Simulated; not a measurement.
The calculation used DFT PBE, scalar-relativistic, plane waves, PAW. All cells share a 420 eV cutoff and Γ-centred k meshes spaced at most about 0.3 Å⁻¹ (2π included). No spin polarisation.

These are static total energies at zero pressure.

Task: Which of these relaxed structures of Rb2PtC2 is the lowest in energy?
1.

Space group Immm (No. 71). a = 4.157 Å, b = 5.981 Å, c = 9.693 Å, α = 90.00°, β = 90.00°, γ = 90.00°
| atom | site | symmetry | x | y | z |
| --- | --- | --- | --- | --- | --- |
| Rb | 4j | mm2 | 0.5000 | 0.0000 | 0.6747 |
| Pt | 2a | mmm | 0.0000 | 0.0000 | 0.0000 |
| C | 4h | m2m | 0.5000 | 0.8892 | 0.0000 |

2.

Space group P-3m1 (No. 164). a = 5.472 Å, b = 5.472 Å, c = 5.237 Å, α = 90.00°, β = 90.00°, γ = 120.00°
```tsv
atom	site	symmetry	x	y	z
Rb	2d	3m.	0.3333	0.6667	0.7749
Pt	1b	-3m.	0.0000	0.0000	0.5000
C	2c	3m.	0.0000	0.0000	0.8783
```

3.

Space group Immm (No. 71). a = 4.157 Å, b = 5.759 Å, c = 10.206 Å, α = 90.00°, β = 90.00°, γ = 90.00°
| atom | site | symmetry | x | y | z |
| --- | --- | --- | --- | --- | --- |
| Rb | 4i | mm2 | 0.5000 | 0.5000 | 0.8234 |
| Pt | 2a | mmm | 0.0000 | 0.0000 | 0.0000 |
| C | 4j | mm2 | 0.5000 | 0.0000 | 0.9351 |

Result: 2. The next of these, cell 3, lies 0.43 eV/atom higher. Counting C atoms around Pt and Rb (those within 1.25 times the shortest such distance or 1.15 times the sum of covalent radii; a plus sign parts nearer from farther groups): cell 2 has Rb 3+3, Pt 2; cell 3 has Rb 4+2, Pt 4; cell 1 has Rb 2+4, Pt 4. Cell 2 holds C–C pairs (shortest 1.28 Å); cell 3 holds C–C pairs (shortest 1.32 Å); cell 1 holds C–C pairs (shortest 1.33 Å). Origin: cell 1 and cell 3, invented; cell 2, reached from a cell as deposited in COD, among other starts.

Spin–orbit coupling, which can matter for Pt, is left out. Cells relaxed within their symmetry can be saddle points. Some types were kept out of the candidates beforehand, so the set may lack a known form.
